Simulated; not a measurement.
The cell is ZnGeAs2, ordered on the zincblende lattice (I-42d) with 8 atoms a cell; cell and atoms were relaxed with r2SCAN. Space group I-42d (No. 122), tetragonal; conventional cell a = 5.673 Å, c = 11.201 Å, 22.53 Å³ an atom. Around Zn lie 4 As at 2.45 Å; around As lie 2 Ge at 2.44 Å and 2 Zn at 2.45 Å; around Ge lie 4 As at 2.44 Å.

```
Zn As Ge
1.0
    -2.83649    2.83649    5.60033
     2.83649   -2.83649    5.60033
     2.83649    2.83649   -5.60033
Zn As Ge
2 4 2
Direct
  0.00000 0.00000 0.00000
  0.75000 0.25000 0.50000
  0.37500 0.37605 0.50105
  0.12605 0.62500 0.00105
  0.87500 0.87395 0.49895
  0.62395 0.12500 0.99895
  0.50000 0.50000 0.00000
  0.25000 0.75000 0.50000
```

3 runs of the program on this cell differ in the functional (and in the settings that go with it). Levels are in eV from each run's valence top; v1 is the last filled band, c1 the first empty one.

Run A, mean stress +0.5 GPa (compression positive):
```tsv
point	v4	v3	v2	v1	c1	c2
Γ	-2.86	-0.08	-0.08	0.00	1.60	2.45
X	-1.36	-1.36	-0.91	-0.91	1.91	1.91
P	-1.33	-1.33	-1.28	-1.28	2.65	2.65
```

Run B, mean stress +2.7 GPa (compression positive):
```tsv
point	v4	v3	v2	v1	c1	c2
Γ	-2.57	-0.09	-0.09	0.00	0.19	1.23
X	-1.24	-1.24	-0.80	-0.80	0.60	0.60
P	-1.21	-1.21	-1.17	-1.17	1.35	1.35
```

Run C, mean stress +0.7 GPa (compression positive):
```tsv
point	v4	v3	v2	v1	c1	c2
Γ	-2.79	-0.08	-0.08	0.00	1.04	1.82
X	-1.33	-1.33	-0.88	-0.88	1.31	1.31
P	-1.30	-1.30	-1.25	-1.25	2.03	2.03
```

**Question.** Match the runs to PBE, HSE06, PBE0.

**Answer.** A is PBE0, B is PBE, C is HSE06. In order of the gap: PBE 0.19, HSE06 1.04, PBE0 1.60 eV.

These are computed values for a spin-unpolarised cell that may be hypothetical; none is a measurement.

Spin-orbit coupling is left out.

The program warns that its thresholds are loose for a hybrid's stress.
